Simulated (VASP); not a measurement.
# HgO in VASP: one cell, several levels of theory

An exercise on one series of results from a longer session: the logs are not shown, and one member is left open.

Program: VASP 6.6.1. PAW datasets, plane waves. No spin polarisation and no zero-point or thermal motion; the cell was built from a prototype and may be hypothetical.

## The system as given

The cell comes from an earlier relaxation with r2SCAN in another program.

Space group Fm-3m (No. 225), cubic; a = 4.857 Å in the conventional setting, 14.32 Å³ an atom. Near Hg stand 6 O at 2.43 Å; near O stand 6 Hg at 2.43 Å.

Coordinates:

```cif
data_structure
_symmetry_space_group_name_H-M 'P 1'
_symmetry_Int_Tables_number 1
_cell_length_a 3.4342
_cell_length_b 3.4342
_cell_length_c 3.4342
_cell_angle_alpha 60.000
_cell_angle_beta 60.000
_cell_angle_gamma 60.000
_cell_volume 28.64
loop_
_atom_site_label
_atom_site_type_symbol
_atom_site_fract_x
_atom_site_fract_y
_atom_site_fract_z
_atom_site_occupancy
Hg1 Hg 0.00000 0.00000 0.00000 1
O1 O 0.50000 0.50000 0.50000 1
```

The first run:

The input, INCAR:

```
ENCUT = 520.000000
SIGMA = 0.020000
EDIFF = 1.00e-07
GGA = PE
PREC = Accurate
IBRION = -1
ISIF = 2
ISMEAR = -1
NBANDS = 16
NELM = 120
NSW = 0
LASPH = .TRUE.
LCHARG = .FALSE.
LWAVE = .FALSE.
LREAL = .FALSE.
```

The input, KPOINTS:

```
KPOINTS created by Atomic Simulation Environment
0
Gamma
10 10 10
0 0 0
```

The input, KPOINTS_OPT:

```
special points
6
Reciprocal
0.0000000000 0.0000000000 0.0000000000 1
0.5000000000 0.0000000000 0.5000000000 1
0.5000000000 0.2500000000 0.7500000000 1
0.3750000000 0.3750000000 0.7500000000 1
0.5000000000 0.5000000000 0.5000000000 1
0.6250000000 0.2500000000 0.6250000000 1
```

The input, POSCAR:

```
Hg O
 1.0000000000000000
     0.0000000000000000    2.4283474791087816    2.4283474791087816
     2.4283474791087816    0.0000000000000000    2.4283474791087816
     2.4283474791087816    2.4283474791087816    0.0000000000000000
 Hg  O
   1   1
Cartesian
 -0.0000000000000000 -0.0000000000000000  0.0000000000000000
  2.4283474791087816  2.4283474791087816  2.4283474791087816
```

The run uses the recommended PBE PAW datasets (18 valence electrons a neutral cell).

Run with:

```bash
$ mpirun -np 1 vasp_std
```

Among the steps run: PBE; r2SCAN; LDA at this geometry; PBEsol; PBE+SOC.

One of the session's tables, all rows but one given; the rest of the session is left out.

| level | gap (eV) |
| --- | --- |
| PBE | ? |
| r2SCAN | -1.97 |
| LDA | -1.98 |
| PBEsol | -1.97 |
| PBE+SOC | -2.02 |

Estimate the missing values for PBE.

**Answer.** gap (eV): -1.94. In the column «gap (eV)» it is the highest.

A negative gap is an overlap of bands.

What this shows: No gap over 0.02 eV opens at any of these levels.

Run times: 5 timed runs behind this (inputs of 2 atoms) took 16 to 98 s of wall time each (median 19 s), on one MPI rank of Intel Xeon Platinum 8488C. For example: LDA single point, 16 s; PBE single point, 17 s; PBEsol single point, 19 s; r2SCAN single point, 81 s. Launch command of the longest: `mpirun -np 1 vasp_ncl`. This isn't a like-for-like benchmark. The hosts were shared with other jobs, which can slow a run.
